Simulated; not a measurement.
An input for a plane-wave PAW code:

```yaml
crystal:
  lattice:
    - [0.0, 2.7351411826, 2.7351411826]
    - [2.7351411826, 0.0, 2.7351411826]
    - [2.7351411826, 2.7351411826, 0.0]
  atoms:
    - { symbol: Si, position: [0.5, 0.5, 0.5] }
    - { symbol: Si, position: [0.75, 0.75, 0.75] }
basis:
  ecutwfc: 420
  ecutrho_ratio: 4
kpoints:
  mp_grid: { grid: [14, 14, 14] }
  band_path:
    path:
      - [[0.0, 0.0, 0.0], [0.5, 0.0, 0.5], [0.625, 0.25, 0.625]]
      - [[0.375, 0.375, 0.75], [0.0, 0.0, 0.0], [0.5, 0.5, 0.5], [0.5, 0.25, 0.75], [0.5, 0.0, 0.5]]
    npoints: 14
hamiltonian:
  xc: pbe
scf:
  occupations: { method: gaussian, width: 0.05 }
  n_extra_bands: 9
output:
  forces: true
  stress: true
  eigenvalues: true
  populations: true
  dos: { projected: true, de: 0.02, nscf_kmesh: { grid: [21, 21, 21] } }
  bader: true
```

Problem. Predict the main results.

Solution. Pressure 0.0 GPa, gap on the mesh 0.61 eV (PBE, scalar-relativistic).

What the program printed, in part:

```
scf.n_extra_bands = 9 over 4 filled bands (N_el = 8.0): the run solves 13 bands
Pseudopotentials: kind: paw
Pseudopotential: Si, paw, valence charge 4, recommended cutoff 420 eV (normal), Si.paw
Crystal: 2 atoms, lattice volume = 40.923 Å³
Basis set: ecut = 420 eV, 821 PW (Γ), exchange–correlation on 54×54×54 points (8 copies of the dense FFT grid, shifted against one another)
Bands: 13, of which v1, the nominal top of the filled ones, is band 4 counted from 1 (3 counted from 0)
Symmetry: 48 space group operations
Space group: Fd-3m (ITA 227), of the structure as read, at distance tolerance 3.4e-5 Å
k-points: 104 of 2744
Initial density: superposition of atomic densities (neutral atoms: chi_scale 0, normalization atom), corrected by the library's trained network
Initial wavefunctions: pseudopotential atomic-orbital guess
Functional: x = pbe(κ = 0.804, μ = 0.21951), c = pbe(β = 0.06672)
```

SCF trace (energy estimate counted from the last row):
| iteration | ΔE (eV) | density residual (eV) |
| --- | --- | --- |
| 1 | 1.8e-04 | 5.45e-4 |
| 2 | 4.5e-05 | 6.31e-5 |
| 3 | 4.0e-06 | 4.58e-6 |
| 4 | 0.000 | 9.03e-8 |
| 5 | 0.000 | 6.73e-11 |
| 6 | 0.000 | 1.19e-11 |

```
SCF 1 converged in 6 iterations: F = -1271.620332 eV  dr2 = 1.19e-11
NSCF: frozen V_eff on 86 k-points
NSCF: frozen V_eff on 286 k-points
SCF converged after 6 iterations
Free energy (F): -1271.620332 eV
E sigma→0 (E₀):  -1271.620332 eV
Fermi energy:    6.306518 eV
--- Forces (eV/Å), atoms counted from 1 ---
  atom   1  Si     0.00000000     0.00000000     0.00000000
  atom   2  Si     0.00000000     0.00000000     0.00000000
--- Stress (GPa, compression-positive) ---
       -0.002169       0.000000       0.000000
        0.000000      -0.002169       0.000000
        0.000000       0.000000      -0.002169
  P = ⅓ Tr σ = -0.0022 GPa (-0.022 kbar)
--- Löwdin populations: 2 sites ---
  site symbol       q [e]
     0     Si      3.9631
     1     Si      3.9631
--- Bader charges: 2 sites ---
  site symbol  charge [e]  shift [e]
     0     Si     -0.0001     0.0000
     1     Si      0.0001     0.0000
  estimated error of the sums over rays = 1.0e-4 e
```

Absolute energies hang on the potentials; compare differences alone.

Semilocal functionals underestimate band gaps, commonly by a third or more.

A run of the PBE single point behind this (2 atoms in its input) took 17 s on 2 threads (processor not recorded). The program was a development build.
